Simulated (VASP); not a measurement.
# Ag, self-consistent run: which settings are enough?

Ag, Fm-3m (no. 225), 1 atom in the cell. TPSS; PAW potentials Ag (PBE set). VASP 6.6.1.

Wanted: energy within 1 meV/atom.

What the run is for: comparing ways to reach the ground state.

POSCAR:
```
Ag
1.0
    0.0000000000      2.0427500000      2.0427500000
    2.0427500000      0.0000000000      2.0427500000
    2.0427500000      2.0427500000      0.0000000000
Ag
1
Direct
    0.0000000000      0.0000000000      0.0000000000
```

## Way to the ground state

| Way to the ground state | Energy less reference (meV/atom) | Time (s) |
|---|---|---|
| plain run (ALGO Normal) | 0.0 | 14 |
| PBE orbitals, then all bands at once (ALGO All, ISEARCH 1) (time of both runs) | 0.0 | 20 |
| PBE orbitals, then ALGO Normal (time of both runs) | 0.0 | 13 |
| ALGO Fast | 0.0 | 21 |
| all bands at once from scratch | 0.0 | 23 |
| PBE orbitals, then damped steps (TIME 0.2) (time of both runs) | 0.0 | 23 |
| PBE orbitals, then damped steps (TIME 0.5) (time of both runs) | 0.0 | 15 |
| linear mixing | 0.0 | 15 |
| slow linear mixing | 0.0 | 25 |
| more empty bands | 0.0 | 27 |
| kinetic-energy density not mixed (LMIXTAU F) | 0.0 | 11 |

## Question

For each series: keep the first row unless others stay within the tolerance and take at least 30 % less time, and then take the fastest.

## Answer

- Way to the ground state: plain run (ALGO Normal)

## The input

INCAR:
```
METAGGA = TPSS
ISMEAR = 1
SIGMA = 0.1
LWAVE = F
LCHARG = F
ISIF = 2
NELM = 100
ALGO = Normal
PREC = Accurate
LASPH = T
LREAL = F
EDIFF = 1E-6
GGA_COMPAT = F
ENCUT = 500
LMIXTAU = T
```

KPOINTS:
```
k-points
0
Gamma
  11 11 11
```

Commands:
```
cat potpaw_PBE.64/Ag/POTCAR > POTCAR
mpirun -np 1 vasp_std > vasp.out
```

The chosen input took VASP 6.6.1 14 s on 1 core (Intel Xeon 6975P-C (Granite Rapids)), a shared host.
